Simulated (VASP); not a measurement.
Here is a VASP 6.6.1 calculation.

The input INCAR:

```
PREC     = Accurate       # precision mode
ENCUT    = 520            # plane-wave cutoff, eV
EDIFF    = 1E-6           # SCF threshold, eV
ISMEAR   = -1             # smearing method
SIGMA    = 0.05           # smearing width, eV
LREAL    = F              # projectors in reciprocal space
LASPH    = T              # aspherical terms in the spheres
NELM     = 150            # most SCF steps
ALGO     = Normal         # electronic algorithm
ISIF     = 2              # what is computed and relaxed
LWAVE    = F              # write WAVECAR
LCHARG   = T              # write CHGCAR
ISPIN    = 2              # spin polarisation
MAGMOM   = 3 -3 0 0 0 0   # initial moments
LORBIT   = 11             # projections on sites
LMAXMIX  = 4              # l up to which the mixer works
GGA      = PS             # functional
LELF     = T              # ELF
LVHAR    = T
```

File KPOINTS:

```
Automatic mesh
0
Gamma
  8 8 2
```

File POSCAR:

```
CrF2
1.0
    3.0364826400      0.0000000000      0.0000000000
   -1.5182413200      2.6296711100      0.0000000000
    0.0000000000      0.0000000000      9.7969534200
Cr F
2 4
Direct
    0.0000000000      0.0000000000      0.0000000000
    0.0000000000      0.0000000000      0.5000000000
    0.3333333333      0.6666666667      0.1260000000
    0.3333333333      0.6666666667      0.6260000000
    0.6666666667      0.3333333333      0.3740000000
    0.6666666667      0.3333333333      0.8740000000
```

Potentials or basis: VASP PAW PBE potentials, release 64 (Cr_pv, F).

Run with:

```bash
$ cat potpaw_PBE.64/Cr_pv/POTCAR potpaw_PBE.64/F/POTCAR > POTCAR
$ mpirun -np 1 vasp_std > vasp.out
```

Task: What does it give for the largest force?

Result: 1.286 eV/Å.

Task: Estimate the site moments.

Result: Cr +3.65, -3.65; F +0.04, -0.04 μB.

Task: Estimate the pressure.

Result: -3.1 GPa.

Task: Predict the net moment.

Result: 0.00 μB per cell.

Forces on the atoms (eV/Å):
```
Cr   0.000  0.000  0.000
Cr   0.000  0.000  0.000
F    0.000  0.000 -1.286
F    0.000  0.000 -1.286
F    0.000  0.000  1.286
F    0.000  0.000  1.286
```

Caveat: the PAW data sets were made with another functional, which shifts forces and pressure a little.

The PBEsol single point behind this (6 atoms in its input) took 91 s (wall time) on one MPI rank of Intel Xeon Platinum 8488C (Sapphire Rapids). The host was shared, so the time is rough.
